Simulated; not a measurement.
# LuNi₂, a known structure type with other elements, at an estimated volume

```
CELL_PARAMETERS angstrom
0.00000 3.59202 3.59202
3.59202 0.00000 3.59202
3.59202 3.59202 0.00000
ATOMIC_POSITIONS crystal
Lu 0.00000 0.00000 0.00000
Lu 0.25000 0.25000 0.25000
Ni 0.62500 0.62500 0.62500
Ni 0.12500 0.62500 0.62500
Ni 0.62500 0.62500 0.12500
Ni 0.62500 0.12500 0.62500
```

Level: PBEsol, no spin polarisation; 420 eV; 6×6×6 Γ-centred mesh; cold occupations (width 0.0141 eV); the program, fixed geometry.

- Formation energy: -0.46 eV an atom against the elements' usual phases (free molecules for gases, crystals otherwise, with no correction for O₂ or N₂), so it is bound against them; other compounds may still compete. Relaxing would lower it.
- At the Fermi level: It is a metal, with about 4.8 states/eV a cell as the mean within 0.25 eV of the Fermi level, mostly Ni d (64 %) and Lu d (19 %).
- Contacts: Ni–Ni at 2.54 Å: least valence density 0.30 e/Å³ and ELF 0.28 there. Lu–Ni at 2.98 Å: least valence density 0.18 e/Å³ and ELF 0.16 there. Lu–Lu at 3.11 Å: least valence density 0.13 e/Å³ and ELF 0.08 there. Both are smooth PAW fields, read partly inside the augmentation spheres.
- Stress: The pressure is -11.2 GPa (compression positive), so with the atoms held at these fractions the cell would first shrink.
- Charges: Bader charges in e: Lu +1.33, Ni -0.67. In the mean Lu gives up most and Ni takes most.

Origin: a known structure type with other elements, at an estimated volume, so it need not be a known compound. Caveats: no spin polarisation, so a magnetic state may lie lower.

Run time: the run behind this (6 atoms in its input) took 44 s of wall time on one thread (processor not recorded). The program was a development build.
